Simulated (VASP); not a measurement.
# C₃H₂O: constrained RPA: how the levels kept from screening move one pair's Coulomb integrals

C₃H₂O, molecule in box, 6 atoms in the cell. PBE, constrained RPA for the effective Coulomb interaction; PAW potentials C_GW, O_GW, H_GW (PBE set).

Room added around the molecule (Å): 8; Target states: HOMO and LUMO; Empty bands asked for: 379; Cutoff of the response function (eV): 80.

## Input

INCAR.step1:
```
ENCUT = 420
PREC = Accurate
ISMEAR = -1
SIGMA = 0.02
LASPH = T
EDIFF = 1E-7
GGA = PE
ALGO = Normal
NELM = 150
LWAVE = T
LCHARG = F
```

INCAR.step2, as INCAR.step1 but for:
```
- NELM = 150
+ NELM = 40
+ NELMIN = 12
+ NBANDS = 389
+ LOPTICS = T
```

INCAR.step3:
```
ENCUT = 420
PREC = Accurate
ISMEAR = -1
SIGMA = 0.02
LASPH = T
GGA = PE
ALGO = CRPA
NBANDS = 392
ENCUTGW = 80
PRECFOCK = Fast
LOCALIZED_BASIS = BLOCH
LWAVE = F
LCHARG = F
NTARGET_STATES = 10 11
```

INCAR.step4, as INCAR.step3 but for:
```
+ NCRPA_BANDS = 10 11
```

INCAR.step5 to INCAR.step6 change the same tag again: NCRPA_BANDS = 9 10 11 12, 8 9 10 11 12 13.

KPOINTS:
```
k-points
0
Gamma
  1 1 1
```

POSCAR:
```
H2C3O
1.0
    9.7700000000      0.0000000000      0.0000000000
    0.0000000000     11.6500000000      0.0000000000
    0.0000000000      0.0000000000     11.0800000000
C O H
3 1 2
Direct
    0.4349590700      0.5920214600      0.4249052400
    0.4621750300      0.5179699600      0.4964936800
    0.4999437100      0.4320901300      0.5843095700
    0.4393602900      0.3432489300      0.5982987300
    0.4092477000      0.6567510700      0.3608528900
    0.5907523000      0.4543390500      0.6391471100
```

Commands (each step's output is kept before the next begins):
```
cat potpaw_PBE.64/C_GW/POTCAR potpaw_PBE.64/O_GW/POTCAR potpaw_PBE.64/H_GW/POTCAR > POTCAR
cp INCAR.step1 INCAR
mpirun -np 4 vasp_std > vasp.out
cp INCAR.step2 INCAR
mpirun -np 4 vasp_std > vasp.out
cp INCAR.step3 INCAR
mpirun -np 4 vasp_std > vasp.out
rm WFULL*.tmp
cp INCAR.step4 INCAR
mpirun -np 4 vasp_std > vasp.out
rm WFULL*.tmp
cp INCAR.step5 INCAR
mpirun -np 4 vasp_std > vasp.out
rm WFULL*.tmp
cp INCAR.step6 INCAR
mpirun -np 4 vasp_std > vasp.out
```

## Result

- Smallest screened Coulomb mean in the table (eV): 8.30
- Largest (eV): 8.84

The same integrals with different levels kept from screening:

| Transitions left out of the screening | Number of target states | Screened Coulomb mean (eV) | Screened exchange between states (eV) | Bare exchange between states (eV) |
|---|---|---|---|---|
| nothing | 2 | 8.30 | 0.27 | 0.31 |
| HOMO and LUMO (bands 10 to 11) | 2 | 8.30 | 0.29 | 0.31 |
| HOMO-1 to LUMO+1 (bands 9 to 12) | 2 | 8.36 | 0.29 | 0.31 |
| HOMO-2 to LUMO+2 (bands 8 to 13) | 2 | 8.84 | 0.29 | 0.31 |

Target levels:

| Band | Energy (eV) | Occupation |
|---|---|---|
| 10 | -6.27 | 1.00 |
| 11 | -3.02 | 0.00 |

VASP 6.6.1 took 285 s on 4 cores (Intel Xeon Platinum 8259CL @ 2.50GHz (Skylake/Cascade Lake)), a shared host.
